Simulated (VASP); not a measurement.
# TiO₂: relaxation of the cell, by functional

TiO₂, I4_1/amd (no. 141), 6 atoms in the cell.

| Functional | Volume (A^3) | Pressure left (GPa) | Ionic steps | SCF steps in all |
|---|---|---|---|---|
| BP86 | 70.150 | -0.09 | 9 | 89 |
| Slater-Wigner | 67.968 | 0.08 | 3 | 33 |

## Input of the first row

INCAR:
```
SYSTEM = TiO2
ALGO     = Normal         ! electronic algorithm
EDIFF    = 1E-7           ! SCF threshold, eV
EDIFFG   = -0.01          ! ionic threshold
ENCUT    = 600            ! plane-wave cutoff, eV
GGA      = LIBXC          ! functional
GGA_COMPAT= .False.      
IBRION   = 2              ! ionic algorithm
ISIF     = 3              ! what is computed and relaxed
ISMEAR   = 0              ! smearing method
LASPH    = .True.         ! aspherical terms in the spheres
LCHARG   = .False.        ! write CHGCAR
LIBXC1   = GGA_X_B88    
LIBXC2   = GGA_C_P86    
LREAL    = .False.        ! projectors in reciprocal space
LWAVE    = .False.        ! write WAVECAR
NELM     = 100            ! most SCF steps
NSW      = 40             ! ionic steps
PREC     = Accurate       ! precision mode
SIGMA    = 0.02           ! smearing width, eV
```

KPOINTS:
```
k-points
0
Gamma
  8 8 8
```

POSCAR:
```
TiO2
1.0
   -1.8921000000      1.8921000000      4.7573000000
    1.8921000000     -1.8921000000      4.7573000000
    1.8921000000      1.8921000000     -4.7573000000
Ti O
2 4
Direct
    0.7500000000      0.2500000000      0.5000000000
    0.0000000000      0.0000000000      0.0000000000
    0.7919000000      0.7919000000      0.0000000000
    0.5419000000      0.0419000000      0.5000000000
    0.9581000000      0.4581000000      0.5000000000
    0.2081000000      0.2081000000      0.0000000000
```

Commands:
```
cat potpaw_PBE.64/Ti_sv/POTCAR potpaw_PBE.64/O/POTCAR > POTCAR
mpirun -np 1 vasp_std > vasp.out
```

Changes of the last row against the first:
```
- LIBXC1 = GGA_X_B88
- LIBXC2 = GGA_C_P86
+ LIBXC1 = LDA_X
+ LIBXC2 = LDA_C_WIGNER
```

VASP 6.6.1 took 1489 s on 1 core (Intel Xeon Platinum 8259CL @ 2.50GHz (Skylake/Cascade Lake)), a shared host.
